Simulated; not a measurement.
Method: DFT PBE, scalar-relativistic, plane waves, PAW. All cells share a 420 eV cutoff and Γ-centred k meshes spaced at most about 0.3 Å⁻¹ (about 0.25 or finer for metals, 2π included). No spin polarisation.

Each guess is relaxed in cell and atoms at zero pressure, on a coarse mesh first where it starts far from rest and then on a converged one. The steps can't lower the symmetry of the start, but it can rise. Energies are static (0 K, no zero-point motion).

Two unrelaxed guesses for CdSb₃O:

A.

Space group P6/mmm (No. 191). a = 6.505 Å, b = 6.505 Å, c = 6.454 Å, α = 90.00°, β = 90.00°, γ = 120.00°
| atom | site | symmetry | x | y | z |
| --- | --- | --- | --- | --- | --- |
| Cd | 2d | -6m2 | 0.3333 | 0.6667 | 0.5000 |
| Sb | 6i | 2mm | 0.5000 | 0.0000 | 0.2422 |
| O | 1a | 6/mmm | 0.0000 | 0.0000 | 0.0000 |
| O | 1b | 6/mmm | 0.0000 | 0.0000 | 0.5000 |

B.

Space group Pm-3m (No. 221). a = 5.046 Å, b = 5.046 Å, c = 5.046 Å, α = 90.00°, β = 90.00°, γ = 90.00°
```tsv
atom	site	symmetry	x	y	z
Cd	1a	m-3m	0.0000	0.0000	0.0000
Sb	3c	4/mm.m	0.0000	0.5000	0.5000
O	1b	m-3m	0.5000	0.5000	0.5000
```

Question: Where do they end, and which end is lower?

Answer: B ends lower, by 0.50 eV/atom. A: P6/mmm at 23.6 Å³/atom → P6/mmm at 26.0 Å³/atom; B: Pm-3m at 25.7 Å³/atom → Pm-3m (antiperovskite type) at 22.9 Å³/atom. Counting Cd or Sb atoms around O (for each partner element, those within 1.25 times its shortest distance or 1.15 times the sum of covalent radii, where it is the nearest in units of that sum or under 1.3; the shortest distance is added where it is long for a bond; a slash parts the counts of unlike sites), the end of A has O 6 from 3.4 Å/12 from 3.3 Å and the end of B has O 6 from 2.4 Å. The end of A holds Sb–Sb nets (shortest 2.98 Å); in the end of B the shortest Sb–Sb distance is 3.43 Å. End of A. Conventional cell: a = 5.951 Å, c = 8.476 Å. Around Cd lie 6 Sb at 3.22 Å, 3 O at 3.44 Å and 3 Cd at 3.44 Å; Sb has 5 Sb at 2.98–3.02 Å, 2 Cd at 3.22 Å and 2 O at 3.34 Å; O on its first site has 12 Sb at 3.34 Å (long contacts); 1 more site not described. End of B. Conventional cell: a = 4.855 Å. Cd has 12 Sb at 3.43 Å; Sb is surrounded by 2 O at 2.43 Å, 4 Cd at 3.43 Å and 8 Sb at 3.43 Å; O has 6 Sb at 2.43 Å.

Ends held by symmetry can be saddle points. Neither end is the lowest form computed: that has space group P4/mmm (No. 123) and lies 60 meV/atom below the better end. Even the lowest of the cells shown lies +0.05 eV/atom against the elements. These runs have no spin–orbit coupling, which can matter for Sb. Some types were kept out of the candidates beforehand, so the set may lack a known form.
